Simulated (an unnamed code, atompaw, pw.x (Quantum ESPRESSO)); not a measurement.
# pw.x on bcc Ra: one setting changed

Potential: PAW, atompaw 4.2.0.5, PBE; core [Xe] 4f14 5d10, reference 6s2 6p6 6d0 7s2 7p0; waves: 6s (bound): rc 3.00 bohr; 7s (bound): rc 3.00 bohr; 6p (bound): rc 2.25 bohr; 7p (bound, empty): rc 3.00 bohr; 6d (bound, empty): rc 3.00 bohr; 6d channel at 0.55 Ry: rc 3.00 bohr; local part: ultrasoft scheme with l = 3 at 0 Ry, radius 2.55 bohr; core correction: smooth core density matched at 1.95 bohr; augmentation: besselshape compensation charge, radius 2.85 bohr; PAW radius 3.00 bohr; waves and projectors: custom polynom vanderbiltortho.

The reference run (k-mesh 9³, cutoffs 40/400 Ry, Fermi–Dirac 0.01 Ry, mixing_beta 0.4, conv_thr 1e-9, no spin) gives 0.31 GPa at 68.232 Å³/atom, where all-electron LAPW gives 0.34 GPa. This run, with its own iteration cap, changes startingwfc to random.

```
&control
  calculation='scf', prefix='x', pseudo_dir='./', outdir='./tmp', tstress=.true., disk_io='none'
/
&system
  ibrav=0, nat=1, ntyp=1, ecutwfc=40, ecutrho=400, nbnd=12,
  occupations='smearing', smearing='fd', degauss=0.01
/
&electrons
  conv_thr=1e-09, mixing_beta=0.4, electron_maxstep=70, startingwfc='random'
/
ATOMIC_SPECIES
Ra 1.0 Ra.UPF
CELL_PARAMETERS angstrom
  -2.57420247 2.57420247 2.57420247
  2.57420247 -2.57420247 2.57420247
  2.57420247 2.57420247 -2.57420247
ATOMIC_POSITIONS crystal
Ra 0.0000 0.0000 0.0000
K_POINTS automatic
9 9 9 0 0 0
```

```bash
pw.x < Ra.scf.in > Ra.scf.out
```

Q: How does the run end?

A: It converges in 8 iterations; the free energy moves by +0.0 meV/atom and the pressure by +0.00 GPa. The result is that of the reference run.

```
Message from routine setup:
     using ibrav=0 with symmetry is DISCOURAGED, use correct ibrav instead
     lattice parameter (alat)  =       8.4256  a.u.
     unit-cell volume          =     460.4524 (a.u.)^3
     number of electrons       =        10.00
     number of Kohn-Sham states=           12
     kinetic-energy cutoff     =      40.0000  Ry
     charge density cutoff     =     400.0000  Ry
     scf convergence threshold =      1.0E-09
     Exchange-correlation= SLA PW PBX PBC
     number of k points=    35  Fermi-Dirac smearing, width (Ry)=  0.0100
     iteration #  1     ecut=    40.00 Ry     beta= 0.40
     total energy              =    -910.89678891 Ry
     estimated scf accuracy    <       0.00198480 Ry
     iteration #  2     ecut=    40.00 Ry     beta= 0.40
     total energy              =    -910.89696623 Ry
     estimated scf accuracy    <       0.00049082 Ry
     iteration #  3     ecut=    40.00 Ry     beta= 0.40
     total energy              =    -910.89703838 Ry
     estimated scf accuracy    <       0.00001953 Ry
     [... 2 iterations left out ...]
     iteration #  6     ecut=    40.00 Ry     beta= 0.40
     total energy              =    -910.89704882 Ry
     estimated scf accuracy    <          2.1E-09 Ry
     iteration #  7     ecut=    40.00 Ry     beta= 0.40
     total energy              =    -910.89704883 Ry
     estimated scf accuracy    <          2.7E-09 Ry
     iteration #  8     ecut=    40.00 Ry     beta= 0.40
     the Fermi energy is     6.0711 ev
!    total energy              =    -910.89704883 Ry
     estimated scf accuracy    <          7.5E-10 Ry
     smearing contrib. (-TS)   =      -0.00523386 Ry
     The total energy is F=E-TS. E is the sum of the following terms:
     one-electron contribution =      -7.95031943 Ry
     hartree contribution      =       7.80892807 Ry
     xc contribution           =     -10.26532533 Ry
     ewald contribution        =     -37.40574856 Ry
     one-center paw contrib.   =    -863.07934972 Ry
     convergence has been achieved in   8 iterations
          total   stress  (Ry/bohr**3)                   (kbar)     P=        3.14
     Message from routine punch:
     Nothing written, as per user request (disk_io='none')
```

The run took about 22 s on one core of a shared host (Intel(R) Xeon(R) Platinum 8375C CPU @ 2.90GHz, 128 threads, 992 GiB, load 47).

Quantum ESPRESSO was version 7.5.
